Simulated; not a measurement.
YCl: a two-dimensional sheet

The structure comes from a generated guess, relaxed at this level; another structure or a mixture of phases may lie lower.

Method: DFT PBE, scalar-relativistic, plane waves, PAW. Cutoff 420 eV; k points 12×12×1 on the computed 4-atom cell (Γ-centred); Gaussian smearing, width 0.10 eV; no spin polarisation.

Only a and b repeat, and vacuum parts the sheet from its images along c.

```
CELL_PARAMETERS angstrom
3.74181 0.00000 0.00000
-1.87091 3.24050 0.00000
0.00000 0.00000 36.09817
ATOMIC_POSITIONS crystal
Y 0.66667 0.33333 0.25144
Y 0.33333 0.66667 0.33030
Cl 0.00000 0.00000 0.20291
Cl 0.00000 0.00000 0.37884
```

Energies over the elements count from the elements' standard structures at the same level (Cl₂ as a molecule), with no fitted energy shifts.

For YCl, the layer group is p-3m1 (No. 72). The in-plane cell is a = 3.742 Å, b = 3.742 Å, γ = 120.0°, the area per atom is 3.03 Å² and the thickness between the outermost nuclei is 6.35 Å. The energy over the elements is −1.50 eV/atom. The band gap over mesh and path is none (metal or semimetal), the density of states at the Fermi level is 11.0 states/eV per cell and the löwdin character within 0.5 eV of the Fermi level is Y 4d 84 %, unprojected 5 %.

Levels along Γ–M–K–Γ, in eV from the Fermi level, sorted by energy at each point. Points in fractions of the primitive reciprocal vectors: Γ (0.000 0.000 0.000), M (0.500 0.000 0.000), K (0.333 0.333 0.000).
```
point  k (1/Å, with 2π)  band 15  band 16  band 17  band 18  band 19  band 20  band 21
    Γ             0.000    -4.00    -4.00    -1.98    -0.23     1.76     1.76     1.78
    -             0.139    -4.04    -4.02    -1.92    -0.20     1.59     1.80     1.82
    -             0.277    -4.08    -4.06    -1.76    -0.14     1.21     1.86     1.91
    -             0.415    -4.14    -4.12    -1.58    -0.09     0.80     1.71     2.09
    -             0.554    -4.21    -4.19    -1.35    -0.07     0.45     1.50     2.28
    -             0.693    -4.27    -4.25    -1.07    -0.11     0.20     1.30     2.42
    -             0.831    -4.32    -4.30    -0.76    -0.20     0.03     1.15     2.48
    M             0.970    -4.33    -4.31    -0.58    -0.26    -0.05     1.10     2.50
    -             1.049    -4.36    -4.34    -0.57    -0.25    -0.04     1.14     2.49
    -             1.129    -4.43    -4.43    -0.54    -0.23    -0.03     1.26     2.45
    -             1.209    -4.55    -4.53    -0.50    -0.19    -0.01     1.46     2.41
    -             1.289    -4.67    -4.64    -0.45    -0.15     0.01     1.71     2.37
    -             1.369    -4.67    -4.66    -0.41    -0.10     0.02     2.00     2.35
    -             1.449    -4.66    -4.64    -0.37    -0.06     0.02     2.27     2.37
    K             1.529    -4.66    -4.64    -0.36    -0.01    -0.01     2.38     2.38
    -             1.689    -4.67    -4.66    -0.47    -0.05     0.04     2.22     2.34
    -             1.849    -4.66    -4.60    -0.80     0.03     0.07     2.11     2.22
    -             2.009    -4.44    -4.39    -1.16    -0.01     0.30     2.05     2.12
    -             2.169    -4.25    -4.22    -1.47    -0.06     0.65     2.01     2.02
    -             2.329    -4.11    -4.09    -1.71    -0.12     1.09     1.91     1.93
    -             2.489    -4.04    -4.02    -1.90    -0.19     1.54     1.80     1.84
    Γ             2.649    -4.00    -4.00    -1.98    -0.23     1.76     1.76     1.78
```

The last run used a 12×12×1 mesh for its 4-atom cell and Gaussian smearing of 0.10 eV. The cell is a metal run without spin; a magnetic state may lie lower.

One of the runs behind this, the PBE single point (4 atoms in its input), took 98 s (wall time) on one thread of Intel Xeon Platinum 8259CL (Skylake/Cascade Lake), with a peak memory of 0.72 GiB. Command: `dft run input.yaml --threads 1 --pin off --max-ram 3072MiB --backend cpu --events-out ev --progress --plain --runs-dir out`. The host was shared, and the program was a development build.
